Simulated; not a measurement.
ZrO2 at a changed volume — electrostatic potentials at the O nuclei

Cell: a structure deposited in the COD, relaxed with PBE at fixed cell and then changed (volume scaled by 0.98, ions relaxed).

Space group Pca2_1 (No. 29); a = 5.2247, b = 5.0340, c = 5.0429 Å.

| site | Wyckoff | site symmetry | x | y | z |
| --- | --- | --- | --- | --- | --- |
| Zr | 4a | 1 | 0.9685 | 0.7320 | 0.7558 |
| O5 | 4a | 1 | 0.6276 | 0.9240 | 0.8846 |
| O9 | 4a | 1 | 0.7635 | 0.4580 | 0.0036 |

One atom of each set is listed.

The numbers come from a DFT calculation (PBE, plane waves and PAW, scalar-relativistic, 420 eV cutoff, Γ-centred 6×6×6 k-points, Fermi–Dirac smearing 0.02 eV).

The potential at a nucleus is that of all electrons and the other nuclei. A higher potential binds the core electrons more strongly, so differences between sites of one element are the initial-state part of core-level shifts.

Question: Rank the O sites by the potential at the nucleus, lowest first, and give each against the lowest.
A. O9: 4 Zr at 2.12–2.23 Å
B. O5: 3 Zr at 2.03–2.17 Å; also 1 Zr at 3.31 Å

Answer: B (0.00 V), A (0.42 V).

At this changed cell the PBE pressure is 10 GPa.

Run time: the run behind this (12 atoms in its input) took 14 s of wall time on 4 threads of AMD EPYC 9R45 (Zen 5), with a peak memory of 0.87 GiB. The command was `dft run input.yaml --threads 4 --pin off --max-ram 8192MiB --backend cpu --events-out ev --progress --plain --runs-dir out`. The host was shared with other jobs. The program was a development build.
